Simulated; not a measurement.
**SnCl₂: all-electron results**

```
CELL_PARAMETERS angstrom
4.30007 0.00000 0.00000
-2.15003 3.72397 0.00000
0.00000 0.00000 6.66769
ATOMIC_POSITIONS crystal
Sn 0.00000 0.00000 0.00000
Cl 0.33333 0.66667 0.22282
Cl 0.66667 0.33333 0.77718
```

Atoms are numbered in the order listed.

The cell was built from the CdI2 type and relaxed in the same program, and has space group P-3m1; it needn't be a known or the stable phase.

Spin–orbit coupling is left out, though it moves levels of the heavy atoms by tenths of an eV or more.

Levels of theory: DFT, PBE, all-electron LAPW, scalar-relativistic; DFT, PBE, PAW with the program's default frozen-core files, scalar-relativistic; DFT, PBE, all-electron PAW with datasets made for the crystal, scalar-relativistic.

For LAPW: a Γ-centred 12×12×7 k mesh, Fermi–Dirac smearing of 0.05 eV, basis error target 1 meV/atom, no spin polarisation. PAW takes a cutoff of 420 eV at this cell. The crystal-made all-electron datasets (AE datasets) take a cutoff of 240 eV at this cell. The runs share mesh, smearing and spin set-up. Values come from LAPW unless marked.

Spin–orbit coupling is left out, which moves gradients at and beside heavy atoms by some per cent and at worst by a factor of two.

| Item | Value |
| --- | --- |
| Band gap | 2.27 eV, indirect from H (0.333, 0.333, 0.5) to A (0, 0, 0.5) |
| Löwdin charges (with 0.08 e of the cell spilling out of the atomic basis, so their sizes and signs hang on that basis) | Sn1 0.73, Cl2 -0.32 e |
| Smallest direct gap on the path | 2.90 eV |
| Volume per atom | 35.59 Å³ |
| Pressure at this cell | -0.01 GPa |

Question: Bader charges (from the PAW run): what does the calculation give?

Answer: Sn1 +1.30, Cl2 -0.65 e.

Question: Predict this quantity. Field gradients Vzz (crystal-made datasets).

Answer: Sn1 4.60 (η = 0.00), Cl2 -2.24 (η = 0.00) in 10²¹ V/m².

Time and hardware: 3 timed runs behind this (inputs of 3 atoms) needed 25 to 60 s of wall time each, on one thread (processor not recorded). The program was a development build.
